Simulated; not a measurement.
MgTe in the wurtzite structure, relaxed with r2SCAN. Space group P6_3mc (No. 186), hexagonal; conventional cell a = 4.578 Å, c = 7.455 Å, 33.82 Å³ an atom. Around Mg lie 4 Te at 2.80 Å; around Te lie 4 Mg at 2.80 Å.

The axes x, y and z are those of this cell:
```xyz
4
Lattice="4.5776 0.0000 0.0000 -2.2888 3.9643 0.0000 0.0000 0.0000 7.4551" Properties=species:S:1:pos:R:3 pbc="T T T"
Mg    0.0000    2.6429   -0.0045
Mg    2.2888    1.3214    3.7230
Te    0.0000    2.6429    2.8002
Te    2.2888    1.3214    6.5277
```

Unstrained: PBE gives an indirect gap of 2.461 eV, from Γ–K (0.02 of the way from Γ) to Γ; the least direct gap is 2.462 eV at Γ. Least and direct gap differ so little that the kind isn't settled. r2SCAN gives an indirect gap of 3.160 eV, from Γ–K (0.02 of the way from Γ) to Γ; the least direct gap is 3.160 eV at Γ. Least and direct gap differ so little that the kind isn't settled. The HSE06 gap is indirect, 3.317 eV (Γ–K (0.02 of the way from Γ) to Γ), below the direct gap of 3.317 eV at Γ. Least and direct gap differ so little that the kind isn't settled. Meshes: PBE 6×6×4, r2SCAN 6×6×4, HSE06 6×6×2. Strains are changes of length per length, and xy shears are angles. After each strain the atoms were relaxed again with r2SCAN within the symmetry that the strain leaves, so tilts or polar shifts that break it weren't tested; points keep the names that they have in the unstrained zone. No spin polarisation and no zero-point or thermal motion.

(1) Estimate what xy shear, engineering strain (angle) -1.06 % does to the gap.

(2) Apply isotropic -1.98 % on every length. How far does the gap move, against the unstrained cell?

Results:

(1) PBE: the gap goes from 2.461 to 2.444 eV (-0.017 eV); least and direct gap lie within 0.04 eV, so its kind isn't settled. r2SCAN: the gap goes from 3.160 to 3.141 eV (-0.019 eV); least and direct gap lie within 0.04 eV, so its kind isn't settled. HSE06: the gap goes from 3.317 to 3.295 eV (-0.022 eV); least and direct gap lie within 0.04 eV, so its kind isn't settled. The r2SCAN energy rises by 0.2 meV an atom.

(2) PBE: the gap goes from 2.461 to 2.740 eV (+0.279 eV). r2SCAN: the gap goes from 3.160 to 3.460 eV (+0.300 eV). HSE06: the gap goes from 3.317 to 3.617 eV (+0.300 eV). The r2SCAN energy rises by 14.7 meV an atom.

Spin-orbit coupling is left out, which matters wherever the heavy atoms make up the band edges.

Where an edge lies off the special points, it is a point of the mesh or the k point where a search put PBE's edge or least direct gap, reused for the other functionals, whose own edges may lie a little apart.

The meshes of the hybrids are coarse, so their gaps aren't converged to the digits shown.

Wall-clock times with 4 atoms in the input: PBE single point (3 runs), 1.4 to 3.3 s each; r2SCAN single point (3 runs), 2.5 to 6.7 s each; HSE06 single point (3 runs), 34 to 74 s each. They ran on 2 to 4 threads (processor not recorded). Launch command of the longest: `dft run input.yaml --threads 4 --pin off --max-ram 3686MiB --backend cpu --events-out ev --progress --plain --runs-dir out`. Each time covers all that its run computed. The program was a development build.
